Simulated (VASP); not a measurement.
Runs of VASP 6.6.1 on GeSe. Symmetry: Pm-3m, No. 221, cubic system. The conventional cell has a = 3.470 Å, b = 3.470 Å, c = 3.470 Å, α = 90.00°, β = 90.00°, γ = 90.00°. Around Ge (site symmetry m-3m) lie 8 Se at 3.00 Å. Se (site symmetry m-3m) has 8 Ge at 3.00 Å as nearest neighbours. The cell was built by a generator and needn't be a form met in nature.

```csv
level,cell,k mesh,exchange at q = 0,grid for exact exchange (PRECFOCK),screening parameter,mesh quality,gap on the mesh (eV),pressure (GPa)
PBEsol,as given,6 × 6 × 6,-,-,-,not flagged,none,-2.9
PBEsol,basis.ecutrho_ratio = 12,6 × 6 × 6,-,-,-,not flagged,none,-2.9
PBEsol+D3(BJ),as given,6 × 6 × 6,-,-,-,not flagged,none,-0.7
HSE06,as given,4 × 4 × 4,truncated,Normal,0.2079 1/A,coarse,none,(a)
```

Alike in all rows: task single point; potentials or basis VASP PAW PBE potentials, release 64 (Ge_d, Se); no spin polarisation; cutoff (eV) 520; smearing fermi-dirac 0.02 eV.

Question: Fill in the values left out.

Answer: (a) 1.4.

Caveats: some runs use coarse meshes; the PAW data sets were made with another functional, which shifts forces and pressure a little; pairwise dispersion overbinds metals, which lowers pressure and volume (some runs).

A k mesh can miss the band edges, and the runs leave out spin-orbit coupling on Ge, Se.

A gap of «none» marks a metal or a gap under the smearing width.

Wall-clock times with 2 atoms in the input: PBEsol single point (2 runs), 6 to 6.4 s each; PBEsol+D3(BJ) single point, 7.7 s; HSE06 single point, 4.2 min. They ran on one MPI rank of Intel Xeon 6975P-C (Granite Rapids). Launch command: `mpirun -np 1 vasp_std > vasp.out`. This isn't a like-for-like benchmark. The hosts were shared with other jobs, which can slow a run.
